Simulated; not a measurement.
**What DFT gives for Sb$_{2}$Pd**

```
Sb Pd
1.0
     4.11774    0.00000    0.00000
    -2.05887    3.56607    0.00000
     0.00000    0.00000    4.61607
Sb Pd
2 1
Direct
  0.33330 0.66670 0.50000
  0.66660 0.33330 0.50000
  0.00000 0.00000 0.00000
```

Single point with PBE, no spin polarisation. Cutoff 420 eV, PAW datasets, 7×7×6 Γ-centred k mesh, gaussian filling (width 0.018 eV).

- Forces: The forces vanish by the symmetry of the sites.
- Formation energy: 2.02 eV an atom against the elements' usual phases (free molecules for gases, crystals otherwise, with no correction for O₂ or N₂), so at this geometry it isn't bound against them. Relaxing would lower it.
- At the Fermi level: It is a metal, with about 1.9 states/eV a cell as the mean within 0.25 eV of the Fermi level, mostly Sb p (44 %), Pd d (20 %) and Sb s (18 %).
- Charges: Bader charges in e: Sb +0.16, Pd -0.32. In the mean Sb gives up most and Pd takes most.
- Stress: The pressure is 37.3 GPa (compression positive), so with the atoms held at these fractions the cell would first expand. The principal stresses -9.8, 60.9, 60.9 GPa differ, so its shape would change too.

Origin: a known structure type with other elements, at an estimated volume, so it need not be a known compound. Caveats: atoms or cell far from equilibrium.

Time and hardware: the run behind this (3 atoms in its input) took 29 s (wall time) on one thread (processor not recorded). The program was a development build.
